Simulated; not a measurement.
Computed with DFT PBE, scalar-relativistic, plane waves, PAW. Settings: cutoff 420 eV, Γ-centred meshes spaced at most about 0.3 Å⁻¹, and about 0.25 Å⁻¹ or finer for metals (2π included), Gaussian smearing. No spin polarisation.

Temperature and zero-point effects are left out.

Two forms of Sn3C2 were relaxed alike.

1.

```yaml
crystal:
  lattice:
    - [1.75686, 1.01432, 8.09068]
    - [-1.75686, 1.01432, 8.09068]
    - [0.00000, -2.02864, 8.09068]
  atoms:
    - { symbol: Sn, position: [0.00000, 0.00000, 0.00000] }
    - { symbol: Sn, position: [0.22151, 0.22151, 0.22151] }
    - { symbol: Sn, position: [0.77849, 0.77849, 0.77849] }
    - { symbol: C, position: [0.39769, 0.39769, 0.39769] }
    - { symbol: C, position: [0.60231, 0.60231, 0.60231] }
```

2.

```yaml
crystal:
  lattice:
    - [3.33415, 0.00000, 0.00000]
    - [0.00000, 3.33415, 0.00000]
    - [0.00000, 0.00000, 8.00380]
  atoms:
    - { symbol: Sn, position: [0.00000, 0.00000, 0.50000] }
    - { symbol: Sn, position: [0.00000, 0.50000, 0.15047] }
    - { symbol: Sn, position: [0.50000, 0.00000, 0.84953] }
    - { symbol: C, position: [0.00000, 0.50000, 0.84952] }
    - { symbol: C, position: [0.50000, 0.00000, 0.15048] }
```

**Question.** Which form is favoured at zero pressure, and by what margin per atom?

**Answer.** Cell 1 is lower, by 198 meV/atom. Cell 1 has the anti-tetradymite type, space group R-3m (No. 166), 17.3 Å³/atom and no gap on its mesh; cell 2 has space group P-4m2 (No. 115), 17.8 Å³/atom and no gap. Counting C atoms around Sn (those within 1.25 times the shortest such distance or 1.15 times the sum of covalent radii, 1.27 where that leaves under three; the shortest distance is added where it exceeds 1.18 times the sum of covalent radii; a slash parts the counts of unlike sites), cell 1 has Sn 3/6 from 2.6 Å and cell 2 has Sn 4 from 3.3 Å/5. Even the lower one lies +1.03 eV/atom against the reference forms of the elements (uncorrected), so neither is stable at this level. Both come from invented guesses. The lowest form computed isn't among them: it has space group P6/mmm (No. 191), 21.0 Å³/atom and lies 260 meV/atom below the best shown.

Cells relaxed within their symmetry can be saddle points. Some structure types and database cells were kept out of the candidates from the start, so a known form may be missing.
